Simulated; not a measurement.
Input and command of a calculation (plane waves; scalar-relativistic PAW potentials unless the input names others):

```yaml
crystal:
  lattice:
    - [1.6133923735, -7.0072247068, 0.0]
    - [1.6133923735, 7.0072247068, 0.0]
    - [0.0, 0.0, 3.208160195]
  atoms:
    - { symbol: Ag, position: [0.8513573781, 0.1486426219, 0.0] }
    - { symbol: Ag, position: [0.1486426219, 0.8513573781, 0.0] }
    - { symbol: Pd, position: [0.5, 0.5, 0.5] }
    - { symbol: O, position: [0.6443010304, 0.3556989696, 0.5] }
    - { symbol: O, position: [0.3556989696, 0.6443010304, 0.5] }
basis:
  ecutwfc: 420
kpoints:
  mp_grid: { grid: [12, 12, 12] }
hamiltonian:
  xc: b3-lyp
scf:
  occupations: { method: gaussian, width: 0.1 }
  max_iter: 80
output:
  forces: true
  eigenvalues: true
  stress: true
```

```bash
dft run input.yaml --threads 1 --pin off --max-ram 2560MiB --backend cpu --events-out ev --progress --plain --runs-dir out
```

Task: What will the program do with this input?

Result: The program refuses it, because of an unknown functional (hamiltonian.xc: "pbe" → "b3-lyp"; the functional meant is spelt b3lyp). With the sound run's settings it is accepted.

Abridged log:
```
Error: YAML parse error: error: line 17 column 7: hamiltonian.xc: unknown variant `b3-lyp`, expected one of `lda`, `lda-pw`, `pw92`, `pbe`, `pbesol`, `rpbe`, `revpbe`, `blyp`, `pbe0`, `revpbe0`, `b3lyp`, `b3lyp5`, `hse06`, `wpbeh`, `hiss`, `lc_wpbe`, `cam_b3lyp`, `hf`, `r2scan`, `r2scanh`, `r2scan0`, `r2scan50`
  --> <input>:17:7
   |
15 |   mp_grid: { grid: [12, 12, 12] }
16 | hamiltonian:
17 |   xc: b3-lyp
   |       ^ hamiltonian.xc: unknown variant `b3-lyp`, expected one of `lda`, `lda-pw`, `pw92`, `pbe`, `pbesol`, `rpbe`, `revpbe`, `blyp`, `pbe0`, `revpbe0`, `b3lyp`, `b3lyp5`, `hse06`, `wpbeh`, `hiss`, `lc_wpbe`, `cam_b3lyp`, `hf`, `r2scan`, `r2scanh`, `r2scan0`, `r2scan50`
18 | scf:
19 |   occupations: { method: gaussian, width: 0.1 }
   |
```